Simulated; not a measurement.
# LuTe (zincblende): a single-point run

Wanted: a converged single-point run for LuTe (zincblende), and a check of what comes out. The structure is shown as the input types it.

Computed with an electronic-structure code (DFT PBE, scalar-relativistic, plane waves, PAW, unless a step's input says otherwise).

1 further run of the same task is left out (it didn't finish).

### Step 1. The system as given

The structure is cubic, space group F-43m (No. 216). Conventional cell: a = 6.725 Å, b = 6.725 Å, c = 6.725 Å, α = 90.00°, β = 90.00°, γ = 90.00°. Around Lu (site symmetry -43m) lie 4 Te at 2.91 Å. Te (site symmetry -43m) has 4 Lu at 2.91 Å as nearest neighbours.

Structure file:

```cif
data_structure
_symmetry_space_group_name_H-M 'F-43m'
_symmetry_Int_Tables_number 216
_cell_length_a 6.7254
_cell_length_b 6.7254
_cell_length_c 6.7254
_cell_angle_alpha 90.000
_cell_angle_beta 90.000
_cell_angle_gamma 90.000
_cell_volume 304.19
loop_
_atom_site_label
_atom_site_type_symbol
_atom_site_symmetry_multiplicity
_atom_site_Wyckoff_symbol
_atom_site_fract_x
_atom_site_fract_y
_atom_site_fract_z
_atom_site_occupancy
Lu1 Lu 4 a 0.00000 0.00000 0.00000 1
Te1 Te 4 d 0.25000 0.25000 0.75000 1
```

### Step 2. Input and run

input.yaml

```yaml
crystal:
  lattice:
    - [0.0, 3.3626819562, 3.3626819562]
    - [3.3626819562, 0.0, 3.3626819562]
    - [3.3626819562, 3.3626819562, 0.0]
  atoms:
    - { symbol: Lu, position: [0.0, 0.0, 0.0] }
    - { symbol: Te, position: [0.25, 0.25, 0.25] }
basis:
  ecutwfc: 420
  ecutrho_ratio: 4
kpoints:
  mp_grid: { grid: [1, 1, 1] }
hamiltonian:
  xc: pbe
scf:
  occupations: { method: gaussian, width: 0.05 }
  max_iter: 75
output:
  forces: true
  stress: true
```

Run with:

```bash
$ dft run input.yaml --threads 2 --pin off --max-ram 2662MiB --backend cpu --events-out ev --progress --plain --runs-dir out
```

Q: Will this input give a usable result? If not, why, and what should change?

The program finished normally. That alone doesn't make the input a sound one.

In the input, kpoints.mp_grid.grid is [1, 1, 1]. One k-point can't sample the Brillouin zone of so small a cell.

The test: set kpoints.mp_grid.grid to [10, 10, 10].

Run times: of two timed runs behind this (inputs of 2 atoms), the shorter took 0.78 s of wall time and the longer 5.6 s, on 2 threads of Arm Neoverse V2. For example: PBE single point, 5.6 s. The hosts were shared with other jobs. The program was a development build.
